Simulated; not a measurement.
The calculation used an electronic-structure code, DFT PBE, scalar-relativistic, plane waves, PAW. Settings: cutoff 420 eV, Γ-centred meshes spaced at most about 0.3 Å⁻¹, and about 0.25 Å⁻¹ or finer for metals (2π included), Gaussian smearing. No spin polarisation.

Formation energies are uncorrected and refer to the elements' standard structures at the same level.

These are static total energies at zero pressure. Larger cells and other orderings weren't all tried, so the list isn't exhaustive.

A search for TiSi4Ni3 gave 4 distinct relaxed structures. Coordination counts Si atoms around Ni and Ti (those within 1.25 times the shortest such distance or 1.15 times the sum of covalent radii, 1.27 where that leaves under three; a plus sign parts nearer from farther groups; a slash parts the counts of unlike sites). Cells relaxed within their symmetry can be saddle points.

Question: What is the best candidate for TiSi4Ni3?

Answer: The one with space group Pm (No. 6), reached from: Ti/Ni ordered on a cell of TiSi. It has a = 4.614 Å, b = 3.772 Å, c = 5.897 Å, β = 95.5°, 12.8 Å³/atom, no gap on the mesh. Ti is surrounded by 7 Si at 2.57–2.71 Å, 6 Ni at 2.90–3.04 Å, 1 Si at 3.12 Å and 2 Ni at 3.24 Å; Si on its first site has 5 Ni at 2.28–2.47 Å, 2 Si at 2.44 Å, 2 Ti at 2.67 Å and 1 Si at 2.71 Å; Si on its second site is surrounded by 4 Ni at 2.30–2.41 Å, 2 Si at 2.44 Å, 2 Ti at 2.60–2.70 Å, 1 Ni at 2.61 Å and 1 Si at 2.80 Å; Ni on its first site is surrounded by 5 Si at 2.28–2.47 Å, 3 Ni at 2.64–2.65 Å, 2 Si at 2.71 Å and 2 Ti at 3.24 Å; 4 more sites not described. Its energy over the elements is −0.40 eV/atom. Whether it is stable depends on the other phases of the system, which aren't compared here. An observed structure of this formula, if there is one, may be missing.

```
Ti Si Ni
1.0
     4.61428    0.00000    0.00000
     0.00000    3.77178    0.00000
    -0.56277    0.00000    5.87045
Ti Si Ni
1 4 3
Direct
  0.22708 0.00000 0.72368
  0.37905 0.50000 0.43685
  0.71240 0.00000 0.50093
  0.70757 0.00000 0.02585
  0.12704 0.50000 0.00213
  0.88807 0.50000 0.33910
  0.24323 0.00000 0.21663
  0.71556 0.50000 0.75483
```

Question: How much higher is the Pmm2 structure with 12.9 Å³/atom and coordination Ti 8, Ni 6/6+2 (reached from: Ti/Ni ordered on a cell of TiSi)?

Answer: 18 meV/atom. It has no gap on its mesh. It holds Si–Si pairs (shortest 2.40 Å).

Question: How much higher is the R3 structure with 12.6 Å³/atom and coordination Ti 7, Ni 7 (reached from: Ti/Ni ordered on a cell of SiNi)?

Answer: 15 meV/atom. It has no gap on its mesh.
